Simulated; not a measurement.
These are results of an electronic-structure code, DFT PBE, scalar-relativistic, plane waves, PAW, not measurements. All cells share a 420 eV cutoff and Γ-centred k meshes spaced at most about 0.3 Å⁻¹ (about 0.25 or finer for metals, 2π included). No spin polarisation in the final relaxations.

All energies are static (0 K, no zero-point motion). All come from trial cells, and lower structures may exist.

**Question.** Order these relaxed structures of SiGe2S by energy, lowest first, with the energy over the lowest of them.
A.

Space group P4/mmm (No. 123). a = 3.732 Å, b = 3.732 Å, c = 5.325 Å, α = 90.00°, β = 90.00°, γ = 90.00°
```
atom  site  symmetry       x       y       z
  Si    1c     4/mmm  0.5000  0.5000  0.0000
  Ge    1a     4/mmm  0.0000  0.0000  0.0000
  Ge    1d     4/mmm  0.5000  0.5000  0.5000
   S    1b     4/mmm  0.0000  0.0000  0.5000
```

B.

Space group P-6m2 (No. 187). a = 3.659 Å, b = 3.659 Å, c = 6.477 Å, α = 90.00°, β = 90.00°, γ = 120.00°
```json
{"atom": "Si", "site": "1a", "symmetry": "-6m2", "x": "0.0000", "y": "0.0000", "z": "0.0000"}
{"atom": "Ge", "site": "2i", "symmetry": "3m.", "x": "0.6667", "y": "0.3333", "z": "0.7696"}
{"atom": "S", "site": "1d", "symmetry": "-6m2", "x": "0.3333", "y": "0.6667", "z": "0.5000"}
```

C.

Space group R3m:H (No. 160). a = 3.890 Å, b = 3.890 Å, c = 20.046 Å, α = 90.00°, β = 90.00°, γ = 120.00°
| atom | site | symmetry | x | y | z |
| --- | --- | --- | --- | --- | --- |
| Si | 3a | 3m | 0.3333 | 0.6667 | 0.3252 |
| Ge | 3a | 3m | 0.6667 | 0.3333 | 0.2221 |
| Ge | 3a | 3m | 0.0000 | 0.0000 | 0.0395 |
| S | 3a | 3m | 0.0000 | 0.0000 | 0.1594 |

D.

Space group P4/mmm (No. 123). a = 3.188 Å, b = 3.188 Å, c = 6.930 Å, α = 90.00°, β = 90.00°, γ = 90.00°
```
atom  site  symmetry       x       y       z
  Si    1b     4/mmm  0.0000  0.0000  0.5000
  Ge    2h       4mm  0.5000  0.5000  0.7581
   S    1a     4/mmm  0.0000  0.0000  0.0000
```

**Answer.** C (0 meV/atom), A (12 meV/atom), B (116 meV/atom), D (328 meV/atom). Forms: C R3m; A P4/mmm; B P-6m2; D P4/mmm. Counting Ge or Si atoms around S (for each partner element, those within 1.25 times its shortest distance or 1.15 times the sum of covalent radii, where it is the nearest in units of that sum or under 1.3; the shortest distance is added where it is long for a bond): C has S 4; A has S 6; B has S 6 from 2.7 Å; D has S 8 from 2.8 Å. Even the lowest lies +0.07 eV/atom against the elements.

The k mesh leaves some 4 meV/atom of noise in the energy of each metallic cell. Cells relaxed within their symmetry can be saddle points. Some candidate types were left out of the draw beforehand, so a known form may be missing.

Cost: 4 of the runs behind this (PBE cell relaxation; inputs of 4 atoms) needed 56 s to 2.5 min of wall time each, on one thread of Arm Neoverse V2. Launch command: `dft run input.yaml --threads 1 --pin off --max-ram 2560MiB --backend cpu --events-out ev --progress --plain --runs-dir out`. The hosts were shared, so the times are rough. The program was a development build.
